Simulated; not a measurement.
Input

```yaml
crystal:
  lattice:
    - [5.1715886113, 0.0, 0.0]
    - [0.0, 5.1715886113, 0.0]
    - [0.0, 0.0, 5.1715886113]
  atoms:
    - { symbol: Pt, position: [1.0, 0.0, 1.0] }
    - { symbol: Pt, position: [0.5, 0.5, 0.5] }
    - { symbol: Pt, position: [0.25, 1.0, 0.5] }
    - { symbol: Pt, position: [0.75, 1.0, 0.5] }
    - { symbol: Pt, position: [0.5, 0.25, 0.0] }
    - { symbol: Pt, position: [0.5, 0.75, 0.0] }
    - { symbol: Pt, position: [0.0, 0.5, 0.25] }
    - { symbol: Pt, position: [0.0, 0.5, 0.75] }
hamiltonian:
  xc: blyp
  pseudopotentials:
    kind: paw
    paw:
      Pt: "pseudopotentials/Pt.paw"
basis:
  ecutwfc: 420
  fft_grid_basis: typed
kpoints:
  mp_grid: { grid: [7, 7, 7], shift: [0, 0, 0] }
magnetization:
  spin_polarized: false
scf:
  occupations: { method: fermi_dirac, width: 0.1 }
```

and its output:

```
Engine: dft, aarch64-unknown-linux-gnu
Pseudopotentials: kind: paw
Pseudopotential: Pt, paw, valence charge 18, recommended cutoff 420 eV (normal) 
Functional definition: BLYP
  parameter beta = 0.0042
  parameter a = 0.04918
  parameter b = 0.132
  parameter c = 0.2533
  parameter d = 0.349
  exchange = b88_x(beta = beta)
  correlation = lyp_c(a = a, b = b, c = c, d = d)
Crystal: 8 atoms, lattice volume = 138.316 Å³
Basis set: ecut = 420 eV, 2721 PW (Γ), exchange–correlation on 72×72×72 points (8 copies of the dense FFT grid, shifted against one another)
Bands: 87, of which v1, the nominal top of the filled ones, is band 72 counted from 1 (71 counted from 0)
Symmetry: 48 space group operations
Space group: Pm-3n (ITA 223), of the structure as read, at distance tolerance 5.2e-5 Å
k-points: 20 of 343
Non-local potential: Pt, projectors of the file, l = 0: 3, l = 1: 2, l = 2: 2, l = 3: 1
PAW form: soft (Blöchl's): semilocal exchange-correlation on the pseudo side does not see the compensation charge
PAW frozen core: Pt, regenerated for the run's functional, and the local potential with it (the file was generated under x = pbe(κ = 0.804, μ = 0.2195149727645171), c = pbe(β = 0.06672455060314922))
PAW one-centre angular grid: Pt, 590 points (default); XC on 64 Gauss nodes
Initial density: superposition of atomic densities (neutral atoms: chi_scale 0, normalization atom), corrected by the library's trained network
Initial wavefunctions: pseudopotential atomic-orbital guess
Functional: x = b88, c = lyp
SCF iter   1: F=—  HF=-100391.040728 eV  |F-HF|=—  |Δ(HF+E_count)|=         —  Δρ=1.38e-2  dr2=2.21e-1  ethr=1.77e-3  ⟨swp⟩=5.2  Hψ=5741  notcnv=0  defer=64
SCF iter   2: F=—  HF=-100391.011145 eV  |F-HF|=—  |Δ(HF+E_count)|=   2.96e-2  Δρ=7.47e-3  dr2=6.58e-2  ethr=1.54e-4  ⟨swp⟩=1.0  Hψ=2020  notcnv=0  defer=67
SCF iter   3: F=—  HF=-100390.999346 eV  |F-HF|=—  |Δ(HF+E_count)|=   1.18e-2  Δρ=1.30e-3  dr2=1.67e-3  ethr=4.57e-5  ⟨swp⟩=2.0  Hψ=2367  notcnv=0  defer=67
SCF iter   4: F=—  HF=-100390.999671 eV  |F-HF|=—  |Δ(HF+E_count)|=   3.26e-4  Δρ=2.23e-4  dr2=5.97e-5  ethr=1.16e-6  ⟨swp⟩=3.0  Hψ=2924  notcnv=0  defer=67
SCF iter   5: F=—  HF=-100390.999756 eV  |F-HF|=—  |Δ(HF+E_count)|=   8.50e-5  Δρ=5.52e-5  dr2=3.29e-6  ethr=4.15e-8  ⟨swp⟩=2.0  Hψ=2439  notcnv=0  defer=67
SCF iter   6: F=—  HF=-100390.999757 eV  |F-HF|=—  |Δ(HF+E_count)|=   1.06e-6  Δρ=1.29e-5  dr2=1.64e-7  ethr=2.28e-9  ⟨swp⟩=2.3  Hψ=2537  notcnv=0  defer=67
SCF iter   7: F=-100390.999758 eV  HF=-100390.999758 eV  |F-HF|=4.54e-9  |Δ(HF+E_count)|=   1.07e-7  Δρ=2.64e-6  dr2=7.78e-9  ethr=6.94e-11  ⟨swp⟩=2.0  Hψ=3262  notcnv=0
SCF 1 converged in 7 iterations: F = -100390.999758 eV  dr2 = 7.78e-9
SCF converged after 7 iterations
Free energy (F): -100390.999758 eV
Harris-Foulkes:  -100390.999758 eV  (|F-HF|=4.54e-9)
Internal energy: -100390.530437 eV  (E = F + TS)
E sigma→0 (E₀):  -100390.765097 eV
Entropy (-TS):   -0.469320 eV (-58.665 meV/atom)
Fermi energy:    19.911891 eV
--- Per-component energies (eV) ---
  E_band       = -1426.942357
  E_kinetic    = 5094.206024
  E_local      = -13254.572953  (includes V_loc(G=0)·N_el)
  E_nonlocal   = 1592.237951
  E_hartree    = 4903.235338
  E_xc         = -2057.274473
  E_vxc        = -2370.325555  (∫ρ·V_xc dr)
  E_paw        = -75871.769151  (= ΣΔE_a)
  E_vpaw       = -2294.963698  (= ΣTr[D̂ρ^β])
  E_aug_tail   = 0.001510  (compensation charges beyond the density's cutoff)
  E_ewald      = -20797.710384
  E_core_change = 1.115702  (= ΣΔE_core)
  E_smearing   = -0.469320  (= −TS)
  E_closure    = -0.000000  (closes the sum)
  Σ components = -100390.999758   (vs F -100390.999758, Δ=0.00e0)
```

Command:

```sh
dft run input.yaml --threads 4 --pin off --max-ram 8192MiB --backend cpu --events-out ev --progress --plain --runs-dir out
```

On 4 threads of Arm Neoverse V2 (shared host) this took about 2.8 s of wall time and 10 s of CPU time, with 0.59 GiB at the peak.
